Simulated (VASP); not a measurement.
# AlRu (P4/mmm) in VASP: a series of runs

The runs below take AlRu through relaxation of cell and atoms, relaxation of the atoms, with r2SCAN, SCAN, PBE.

Everything below comes from runs of VASP 6.6.1. Logs are shortened: lines on timing, memory, paths and dates and some standing lists are left out, and cuts for length are marked.

**1. The structure**

Symmetry: P4/mmm, No. 123, tetragonal system. The conventional cell has a = 2.851 Å, b = 2.851 Å, c = 3.866 Å, α = 90.00°, β = 90.00°, γ = 90.00°. Around Al (site symmetry 4/mmm) lie 8 Ru at 2.79 Å and 4 Al at 2.85 Å. Ru (site symmetry 4/mmm) is surrounded by 8 Al at 2.79 Å and 4 Ru at 2.85 Å.

The cell was built by a generator and needn't be a form met in nature.

**2. Relaxation of cell and atoms, r2SCAN**

File INCAR:

```
SYSTEM = AlRu
PREC     = Accurate       ! precision mode
ENCUT    = 600            ! plane-wave cutoff, eV
EDIFF    = 1E-7           ! SCF threshold, eV
ISMEAR   = 1              ! smearing method
SIGMA    = 0.1            ! smearing width, eV
LREAL    = .False.        ! projectors in reciprocal space
LASPH    = .True.         ! aspherical terms in the spheres
NELM     = 100            ! most SCF steps
ALGO     = Normal         ! electronic algorithm
ISIF     = 3              ! what is computed and relaxed
LWAVE    = .False.        ! write WAVECAR
LCHARG   = .False.        ! write CHGCAR
METAGGA  = R2SCAN         ! meta-GGA
LMIXTAU  = .True.       
IBRION   = 2              ! ionic algorithm
NSW      = 60             ! ionic steps
EDIFFG   = -0.01          ! ionic threshold
```

File KPOINTS:

```
regular mesh
0
Gamma
  9 9 7
  0 0 0
```

File POSCAR:

```
AlRu
1.0
    2.8507109300      0.0000000000      0.0000000000
    0.0000000000      2.8507109300      0.0000000000
    0.0000000000      0.0000000000      3.8660285800
Al Ru
1 1
Direct
    0.5000000000      0.5000000000      0.5000000000
    0.0000000000      0.0000000000      0.0000000000
```

Potentials or basis: VASP PAW PBE potentials, release 64 (Al, Ru_pv).

Run with:

```bash
> cat potpaw_PBE.64/Al/POTCAR potpaw_PBE.64/Ru_pv/POTCAR > POTCAR
> mpirun -np 1 vasp_std > vasp.out
```

OUTCAR:

```text
SYSTEM = AlRu
   PREC = Accurate
   ENCUT = 600
   EDIFF = 1E-7
   ISMEAR = 1
   LREAL = .False.
   LASPH = .True.
   NELM = 100
   ISIF = 3
   METAGGA = R2SCAN
   IBRION = 2
   NSW = 60
   EDIFFG = -0.01

 ion  position               nearest neighbor table
   1  0.500  0.500  0.500-   2 2.79   2 2.79   2 2.79   2 2.79   2 2.79   2 2.79   2 2.79   2 2.79

   2  0.000  0.000  0.000-   1 2.79   1 2.79   1 2.79   1 2.79   1 2.79   1 2.79   1 2.79   1 2.79

  LATTYP: Found a simple tetragonal cell.
 ALAT       =     2.8507109300
 C/A-ratio  =     1.3561629625

  Lattice vectors:

 A1 = (   2.8507109300,   0.0000000000,   0.0000000000)
 A2 = (   0.0000000000,   2.8507109300,   0.0000000000)
 A3 = (   0.0000000000,   0.0000000000,   3.8660285800)

Analysis of symmetry for initial positions (statically):
=====================================================================
 Subroutine PRICEL returns:
 Original cell was already a primitive cell.

 Routine SETGRP: Setting up the symmetry group for a
 simple tetragonal supercell.

 Subroutine GETGRP returns: Found 16 space group operations
 (whereof 16 operations were pure point group operations)
 out of a pool of 16 trial point group operations.

The static configuration has the point symmetry D_4h.

Analysis of symmetry for dynamics (positions and initial velocities):
=====================================================================
 Subroutine PRICEL returns:
 Original cell was already a primitive cell.

 Routine SETGRP: Setting up the symmetry group for a
 simple tetragonal supercell.

 Subroutine GETGRP returns: Found 16 space group operations
 (whereof 16 operations were pure point group operations)
 out of a pool of 16 trial point group operations.

The dynamic configuration has the point symmetry D_4h.

 Subroutine INISYM returns: Found 16 space group operations
 (whereof 16 operations are pure point group operations),
 and found     1 'primitive' translations

----------------------------------------------------------------------------------------

                                     Primitive cell

  volume of cell :      31.4175

  direct lattice vectors                    reciprocal lattice vectors
     2.850710930  0.000000000  0.000000000     0.350789689  0.000000000  0.000000000
     0.000000000  2.850710930  0.000000000     0.000000000  0.350789689  0.000000000
     0.000000000  0.000000000  3.866028580     0.000000000  0.000000000  0.258663375

  length of vectors
     2.850710930  2.850710930  3.866028580     0.350789689  0.350789689  0.258663375

  position of ions in fractional coordinates (direct lattice)
     0.500000000  0.500000000  0.500000000
     0.000000000  0.000000000  0.000000000
[... 87 lines left out ...]
   PSTRESS=    0.0 pullay stress
   NELECT =      17.0000    total number of electrons
   NUPDOWN=      -1.0000    fix difference up-down
   EMIN   =  10.00;   EMAX   =-10.00  energy-range for DOS
   EFERMI =   0.00;   METHOD = LEGACY
   ISMEAR =     1;   SIGMA  =   0.10  broadening in eV -4-tet -1-fermi 0-gaus
   EFERMI_NEDOS =   21; number of points for ismear=-14 and -15
   IALGO  =     38    algorithm
   IMIX   =      4    mixing-type and parameters
     AMIX     =   0.40;   BMIX     =  1.00
     AMIX_MAG =   1.60;   BMIX_MAG =  1.00
  volume/ion in A,a.u.               =      15.71       106.01
  Fermi-wavevector in a.u.,A,eV,Ry     =   1.334035  2.520961 24.213612  1.779650
  Thomas-Fermi vector in A             =   2.462848
   LORBIT       =      0    0 simple, 1 ext, 2 COOP (PROOUT), +10 PAW based schemes
   METAGGA = R2SCAN    functional components
   LHFCALC =     F    Hartree Fock is set to
   AEXX    =    0.0000 exact exchange contribution
   IVDW    =     0    specifies the selected vdW correction
   LEPSILON=     F    determine dielectric tensor
   LRPA    =     F    only Hartree local field effects (RPA)
 conjugate gradient relaxation of ions
 non-spin polarized calculation
 Methfessel and Paxton  Order N= 1 SIGMA  =   0.10
  energy-cutoff  :      600.00
  volume of cell :       31.42
 maximum number of plane-waves:      1061
 NGX is ok and might be reduce to    24
   NGX = 11   NGY = 11   NGZ = 15

--------------------------------------- Ionic step        1  -------------------------------------------

 number of electron      17.0000002 magnetization

 Free energy of the ion-electron system (eV)
  ---------------------------------------------------
  ext. energy  EPLUGINS =         0.00000000
  ---------------------------------------------------
  free energy    TOTEN  =       -32.63826071 eV

  energy without entropy =      -32.63667945  energy(sigma->0) =      -32.63773362

 E-fermi :   8.7709     XC(G=0): -12.7312

 val. band max:        8.7704864149   @ k =   0.1111   0.0000   0.0000
 cond. band min:       8.7825616659   @ k =   0.4444   0.0000   0.4286
 fundamental gap:      0.0120752510
 Fermi energy:         8.7709462308

 k-point     1 :       0.0000    0.0000    0.0000
  band No.  band energies     occupation
      1     -34.5400      2.00000
      2     -34.4117      2.00000
      3     -34.4117      2.00000
      4      -0.8727      2.00000
      5       5.2488      2.00000
      6       5.4462      2.00000
      7       8.7304      1.62748
      8       8.7304      1.62748
      9       9.3656     -0.00000
     10       9.7785     -0.00000
     11      15.9788      0.00000
     12      17.4478      0.00000
[... 446 lines left out ...]
  FREE ENERGIE OF THE ION-ELECTRON SYSTEM (eV)
  ---------------------------------------------------
  free  energy   TOTEN  =       -32.9993817123 eV

  energy  without entropy=      -32.9985774354  energy(sigma->0) =      -32.99911362

[... ionic steps 4 to 10 ...]

--------------------------------------- Ionic step       11  -------------------------------------------

 number of electron      16.9999996 magnetization

------------------------ aborting loop because EDIFF is reached ----------------------------------------
[... 67 lines left out ...]
--------------------------------------- Ionic step       13  -------------------------------------------

 number of electron      16.9999996 magnetization

 Free energy of the ion-electron system (eV)
  ---------------------------------------------------
  ext. energy  EPLUGINS =         0.00000000
  ---------------------------------------------------
  free energy    TOTEN  =       -33.61601457 eV

  energy without entropy =      -33.61652330  energy(sigma->0) =      -33.61618415

 E-fermi :  10.6488     XC(G=0): -13.6739

 val. band max:       10.6375944782   @ k =   0.1111   0.0000   0.1429
 cond. band min:      10.6645821235   @ k =   0.3333   0.0000   0.1429
 fundamental gap:      0.0269876452
 Fermi energy:        10.6488397122

 k-point     1 :       0.0000    0.0000    0.0000
  band No.  band energies     occupation
      1     -32.3980      2.00000
      2     -32.3851      2.00000
      3     -32.3851      2.00000
      4       0.4740      2.00000
      5       6.9462      2.00000
      6       6.9666      2.00000
      7      10.8258     -0.03125
      8      10.8944     -0.00281
      9      10.8944     -0.00281
     10      17.1306      0.00000
     11      17.1306      0.00000
     12      17.5530      0.00000
[... 374 lines left out ...]
  FREE ENERGIE OF THE ION-ELECTRON SYSTEM (eV)
  ---------------------------------------------------
  free  energy   TOTEN  =       -33.6160145719 eV

  energy  without entropy=      -33.6165232986  energy(sigma->0) =      -33.61618415

 reached required accuracy - stopping structural energy minimisation
```

Wall time 7 min (1 thread of Intel Xeon 6975P-C (Granite Rapids), shared host); peak memory 0.17 GiB.

Results:

| Quantity | Value |
| --- | --- |
| Free energy | -33.6160 eV |
| Relaxed volume | 13.26 Å³/atom |
| Relaxed cell | a = 2.994 Å, b = 2.994 Å, c = 2.957 Å, α = 90.00°, β = 90.00°, γ = 90.00° |
| Space group after relaxing (to 0.05 Å) | Pm-3m (No. 221) |
| Energy gained by relaxing | 488.9 meV/atom |
| Ionic steps | 13 |
| Pressure after relaxing | 0.0 GPa |
| Band gap on the k mesh | none (metal or under the smearing width) |

Stress tensor (GPa, compression positive):
```
0.02 0.00 0.00
0.00 0.02 0.00
0.00 0.00 0.11
```

Step by step:
| step | energy change (eV) | largest force (eV/Å) | pressure (GPa) | volume (Å³) |
| --- | --- | --- | --- | --- |
| 1 | 0.0000 | 0.0000 | -21.00 | 31.42 |
| 2 | 0.1510 | 0.0000 | 53.08 | 22.92 |
| 3 | -0.3611 | 0.0000 | 2.15 | 27.10 |
| 4 | -0.6249 | 0.0000 | 3.07 | 26.62 |
| 5 | -0.9311 | 0.0000 | 9.11 | 25.57 |
| 6 | -0.9299 | 0.0000 | 12.37 | 25.23 |
| 7 | -0.9029 | 0.0000 | -7.43 | 27.58 |
| 8 | -0.9678 | 0.0000 | 2.71 | 26.22 |
| 9 | -0.9776 | 0.0000 | 0.07 | 26.51 |
| 10 | -0.9777 | 0.0000 | -0.24 | 26.55 |
| 11 | -0.9777 | 0.0000 | -0.18 | 26.54 |
| 12 | -0.9778 | 0.0000 | 0.08 | 26.51 |
| 13 | -0.9778 | 0.0000 | 0.05 | 26.51 |

Final structure:
```yaml
crystal:
  lattice:
    - [2.99433, 0.00000, 0.00000]
    - [0.00000, 2.99433, 0.00000]
    - [0.00000, 0.00000, 2.95702]
  atoms:
    - { symbol: Al, position: [0.50000, 0.50000, 0.50000] }
    - { symbol: Ru, position: [0.00000, 0.00000, 0.00000] }
```

Levels at points of the mesh, in eV from the Fermi level:
```csv
k point,band 7,band 8,band 9,band 10,band 11,band 12
"(0.00, 0.00, 0.00)",0.18,0.25,0.25,6.48,6.48,6.90
```

Caveat: the volume moved by over 15 % at a fixed basis, so the end points are rough; the PAW data sets were made with another functional, which shifts forces and pressure a little.

(Part 1 of 2 ends here.)
